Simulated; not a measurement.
# From three elastic constants to directional properties of BN

Computed with DFT PBE0, scalar-relativistic, plane waves, PAW. Cutoff 420 eV, 8×8×8 k-points (Γ-centred), fixed occupations. No spin polarisation.

The cell is fixed (symmetry leaves no force on the atoms) and stands under 0.0 GPa:
Space group F-43m (No. 216). a = 3.597 Å, b = 3.597 Å, c = 3.597 Å, α = 90.00°, β = 90.00°, γ = 90.00°
| atom | site | symmetry | x | y | z |
| --- | --- | --- | --- | --- | --- |
| B | 4a | -43m | 0.0000 | 0.0000 | 0.0000 |
| N | 4d | -43m | 0.2500 | 0.2500 | 0.7500 |

The cell is the ideal cubic zincblende prototype.

With ions relaxed, on the cubic axes: C11 = 840.8, C12 = 186.1, C44 = 482.3 GPa. The density is 3.543 g/cm³.

Q: Is the crystal stable against strain, and how anisotropic is it?

A: Born's conditions hold: C11 + 2C12 = 1212.9, C11 − C12 = 654.7 and C44 = 482.3 GPa are all positive. B = (C11 + 2C12)/3 = 404.3 GPa. The two shear moduli are C44 and C′ = (C11 − C12)/2 = 327.4 GPa, so Zener's ratio is A = C44/C′ = 1.47: the tetragonal shear C′ is the soft one, as in many fcc and bcc metals and zincblende crystals. The Cauchy pressure C12 − C44 is -296.2 GPa; it would vanish for pair forces between atoms on inversion centres at zero pressure, and a negative value is usual with directional bonding, though many-body forces give one in some ionic oxides too.

Q: Give the sound speeds along the three symmetry directions.

A: The Christoffel equation gives ρv² for each branch:
```csv
direction,branch,ρv²,GPa,v (m/s)
[100],L,C11,840.8,15405
[100],T (×2),C44,482.3,11667
[110],L,(C11 + C12 + 2C44)/2,995.7,16764
[110],"T, u ∥ [001]",C44,482.3,11667
[110],"T, u ∥ [1-10]",(C11 − C12)/2,327.4,9612
[111],L,(C11 + 2C12 + 4C44)/3,1047.4,17193
[111],T (×2),(C11 − C12 + C44)/3,379.0,10343
```

In a piezoelectric crystal some branches stiffen further, which is left out.

Q: How does Young's modulus depend on direction?

A: Inverting gives S11 = 1.293, S12 = -0.234, S44 = 2.073 TPa⁻¹. Along a unit vector (l, m, n), 1/E = S11 − 2(S11 − S12 − S44/2)(l²m² + m²n² + n²l²), where the last bracket is 0, 1/4 and 1/3 for [100], [110] and [111]: E = 773, 954 and 1035 GPa. With A > 1 the body diagonal is stiffest. For a film on (001), the biaxial modulus is C11 + C12 − 2C12²/C11 = 944 GPa and the normal strain is −2C12/C11 = -0.44 times the in-plane one.

Cost: 2 runs of about 21 core-minutes in all, on Arm Neoverse V1 (shared hosts).